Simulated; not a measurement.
The calculation used DFT PBE, scalar-relativistic, plane waves, PAW. Cutoff 420 eV, Γ-centred meshes of about 0.25 Å⁻¹ or finer for metals and 0.3 Å⁻¹ for insulators (2π included), Gaussian smearing. Collinear spin where magnetic atoms keep a moment.

Temperature and zero-point effects are left out.

Two forms of Sr2NiS3 were relaxed alike.

A. (ferromagnetic moments up to 1.2 μB)

```yaml
crystal:
  lattice:
    - [3.90900, 0.00000, 0.00000]
    - [0.00000, 3.90900, 0.00000]
    - [0.00000, 0.00000, 10.02301]
  atoms:
    - { symbol: Sr, position: [0.00000, 0.00000, 0.92123] }
    - { symbol: Sr, position: [0.50000, 0.50000, 0.53597] }
    - { symbol: Ni, position: [0.50000, 0.50000, 0.19467] }
    - { symbol: S, position: [0.00000, 0.00000, 0.62837] }
    - { symbol: S, position: [0.50000, 0.50000, 0.97465] }
    - { symbol: S, position: [0.00000, 0.00000, 0.24512] }
```

B. (ferromagnetic moments up to 0.2 μB)

```yaml
crystal:
  lattice:
    - [2.07830, -7.91526, 0.00000]
    - [2.07830, 7.91526, 0.00000]
    - [0.00000, 0.00000, 4.38238]
  atoms:
    - { symbol: Sr, position: [0.13394, 0.86606, 0.50000] }
    - { symbol: Sr, position: [0.86606, 0.13394, 0.50000] }
    - { symbol: Ni, position: [0.50000, 0.50000, 0.00000] }
    - { symbol: S, position: [0.35180, 0.64819, 0.00000] }
    - { symbol: S, position: [0.64819, 0.35180, 0.00000] }
    - { symbol: S, position: [0.50000, 0.50000, 0.50000] }
```

**Question.** Which is lower in energy, and by how much?

**Answer.** B is lower, by 249 meV/atom. A has space group P4mm (No. 99), 25.5 Å³/atom and no gap on its mesh; B has space group Cmmm (No. 65), 24.0 Å³/atom and no gap. Counting S atoms around Ni and Sr (those within 1.25 times the shortest such distance or 1.15 times the sum of covalent radii; a plus sign parts nearer from farther groups; a slash parts the counts of unlike sites), A has Sr 4/5+1, Ni 1 and B has Sr 6, Ni 4. The denser one is the lower, and pressure would at first widen the difference. In A, around Sr on its first site lie 5 S at 2.82–2.94 Å and 1 S at 3.25 Å; Ni has 1 S at 2.21 Å, 4 S at 2.81 Å and 1 Sr at 3.42 Å; around S on its first site lie 5 Sr at 2.92–2.94 Å; 3 more sites not described. In B, Sr has 6 S at 2.97–3.03 Å; Ni has 2 S at 2.19 Å and 2 S at 2.35 Å; S on a site of symmetry m2m has 1 Ni at 2.35 Å and 4 Sr at 3.03 Å; 1 more site not described. Both come from trial cells of a structure search.

No Hubbard U is applied to the 3d shell of Ni. Another magnetic order may lie lower. Cells relaxed within their symmetry can be saddle points.

Run times: of two of the runs behind this (PBE cell relaxation; inputs of 6 atoms), the shorter took 13 min of wall time and the longer 16 min, on one thread of Intel Xeon at 2.5 GHz (Skylake/Cascade Lake). Launch command: `dft run input.yaml --threads 1 --pin off --max-ram 2560MiB --backend cpu --events-out ev --progress --plain --runs-dir out`. The hosts were shared, and the program was a development build.
